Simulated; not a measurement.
# Calculated with an electronic-structure code: ZrIr₃, relaxation

Launch command:

```bash
dft run input.yaml --threads 2 --pin off --max-ram 2560MiB --backend cpu --events-out ev --progress --plain --runs-dir out
```

Input:

```yaml
crystal:
  lattice:
    - [4.027256, 0.0, 0.0]
    - [0.0, 4.027256, 0.0]
    - [0.0, 0.0, 4.027256]
  atoms:
    - { symbol: Zr, position: [0.0, 0.0, 0.0] }
    - { symbol: Ir, position: [0.0, 0.5, 0.5] }
    - { symbol: Ir, position: [0.5, 0.0, 0.5] }
    - { symbol: Ir, position: [0.5, 0.5, 0.0] }
  symmetry: { tolerance: 0.0003 }
kpoints:
  mp_grid: { grid: [8, 8, 8], shift: [0, 0, 0] }
magnetization:
  spin_polarized: false
scf:
  occupations: { method: fermi_dirac }
  lower_state_search: "off"
hamiltonian:
  pseudopotentials: { kind: paw }
  xc: pbe
basis:
  ecutwfc: 420
  fft_grid_basis: typed
relax:
  max_steps: 60
  cell: { p_target: 20.0 }
  f_tol: 0.03
output:
  forces: true
  stress: true
  eigenvalues: true
  bader: true
  populations: true
  elf: true
  write_potential: true
  volumetric_format: npy
  dos:
    e_range: [-12, 8]
    de: 0.05
    projected: { site_lists: { Ir: [Ir], Zr: [Zr] } }
  write_density: true
checkpoint:
  read: saved_state
```

Origin of the cell: a known structure type with other elements, at an estimated volume, so it need not be a known compound.

The smearing width isn't typed, so it takes its default of 0.1 eV.

The saved state is a converged single point of the same cell.

Steps («new basis» is an SCF on plane waves selected anew at the same cell):

```json
{"step": "1", "ΔH (meV/atom)": "0.0", "max force component (eV/Å)": "0.000", "P (GPa)": "-9.14", "volume (Å³)": "65.32", "SCF iterations": "6", "step was": "accepted"}
{"step": "2", "ΔH (meV/atom)": "-117.4", "max force component (eV/Å)": "0.000", "P (GPa)": "39.40", "volume (Å³)": "56.22", "SCF iterations": "6", "step was": "accepted"}
{"step": "3", "ΔH (meV/atom)": "-156.3", "max force component (eV/Å)": "0.000", "P (GPa)": "16.93", "volume (Å³)": "59.54", "SCF iterations": "6", "step was": "accepted"}
{"step": "4", "ΔH (meV/atom)": "-157.6", "max force component (eV/Å)": "0.000", "P (GPa)": "19.93", "volume (Å³)": "59.03", "SCF iterations": "6", "step was": "accepted"}
{"step": "5", "ΔH (meV/atom)": "-157.6", "max force component (eV/Å)": "0.000", "P (GPa)": "20.00", "volume (Å³)": "59.02", "SCF iterations": "6", "step was": "accepted"}
{"step": "6", "ΔH (meV/atom)": "-156.7", "max force component (eV/Å)": "0.000", "P (GPa)": "20.04", "volume (Å³)": "59.02", "SCF iterations": "6", "step was": "new basis"}
```

Before:

Space group Pm-3m (No. 221); the run's cell has a = 4.027 Å, b = 4.027 Å, c = 4.027 Å, α = 90.00°, β = 90.00°, γ = 90.00°. Shortest distances: Ir–Zr 2.85 Å, Ir–Ir 2.85 Å.

After:

Space group Pm-3m (No. 221); the run's cell has a = 3.893 Å, b = 3.893 Å, c = 3.893 Å, α = 90.00°, β = 90.00°, γ = 90.00°. Shortest distances: Ir–Zr 2.75 Å, Ir–Ir 2.75 Å.

```xyz
4
Lattice="3.8934 0.0000 0.0000 0.0000 3.8934 0.0000 0.0000 0.0000 3.8934" Properties=species:S:1:pos:R:3 pbc="T T T"
Zr    0.0000    0.0000    0.0000
Ir    0.0000    1.9467    1.9467
Ir    1.9467    0.0000    1.9467
Ir    1.9467    1.9467    0.0000
```

- Enthalpy lowered by: 156.7 meV/atom
- Volume change: -9.64 %
- Final pressure: 20.04 GPa
- Relaxation steps listed: 6
- Gap on the mesh: none (metal)

Caveats: no moments, though an odd count or open d shells may carry them; no spin-orbit coupling, though heavy elements are present; the relaxation held the start's symmetry, so the end may be a saddle point.

It ran for 26 s on 2 threads of Arm Neoverse V1 (shared host), peak memory 0.4 GiB, from a saved density.
